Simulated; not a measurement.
Level of theory: DFT PBE, scalar-relativistic, plane waves, PAW. Settings: cutoff 420 eV, Γ-centred meshes spaced at most about 0.3 Å⁻¹ (2π included), Gaussian smearing. No spin polarisation.

These are static total energies at zero pressure.

Two forms of MgCd2Se3 were relaxed alike.

A.

```
CELL_PARAMETERS angstrom
4.33835 0.00000 0.00000
-2.16918 3.75712 0.00000
0.00000 0.00000 10.59602
ATOMIC_POSITIONS crystal
Mg 0.00000 0.00000 0.33101
Cd 0.33333 0.66667 0.00448
Cd 0.66667 0.33333 0.66394
Se 0.66667 0.33333 0.91662
Se 0.00000 0.00000 0.57620
Se 0.33333 0.66667 0.25776
```

B.

```
CELL_PARAMETERS angstrom
4.00720 0.00000 0.00000
-2.00360 3.47033 0.00000
0.00000 0.00000 9.81262
ATOMIC_POSITIONS crystal
Mg 0.00000 0.00000 0.50000
Cd 0.33333 0.66667 0.17043
Cd 0.66667 0.33333 0.82957
Se 0.66667 0.33333 0.34237
Se 0.33333 0.66667 0.65763
Se 0.00000 0.00000 0.00000
```

Question: Which would you expect to be lower, and how large is the difference?

Answer: A is lower, by 111 meV/atom. A has Mg and Cd ordered on zinc blende sites, space group P3m1 (No. 156), 28.8 Å³/atom and a gap of 0.96 eV on its mesh; B has Mg and Cd ordered on rock salt sites, space group P-3m1 (No. 164), 22.7 Å³/atom and a gap of 0.19 eV. Counting Se atoms around Cd and Mg (those within 1.25 times the shortest such distance or 1.15 times the sum of covalent radii, 1.27 where that leaves under three), A has Mg 4, Cd 4 and B has Mg 6, Cd 6. The lower one is the more open, so pressure narrows the difference. In A, Mg is surrounded by 4 Se at 2.60–2.62 Å; Cd on its first site is surrounded by 4 Se at 2.67–2.68 Å; Se on its first site is surrounded by 4 Cd at 2.67–2.68 Å; 3 more sites not described. In B, around Mg lie 6 Se at 2.78 Å; Cd is surrounded by 6 Se at 2.85–2.86 Å; Se on a site of symmetry 3m has 3 Mg at 2.78 Å and 3 Cd at 2.86 Å; 1 more site not described. Both come from invented guesses.

Kohn–Sham gaps at this level usually fall short of measured ones. Cells relaxed within their symmetry can be saddle points.
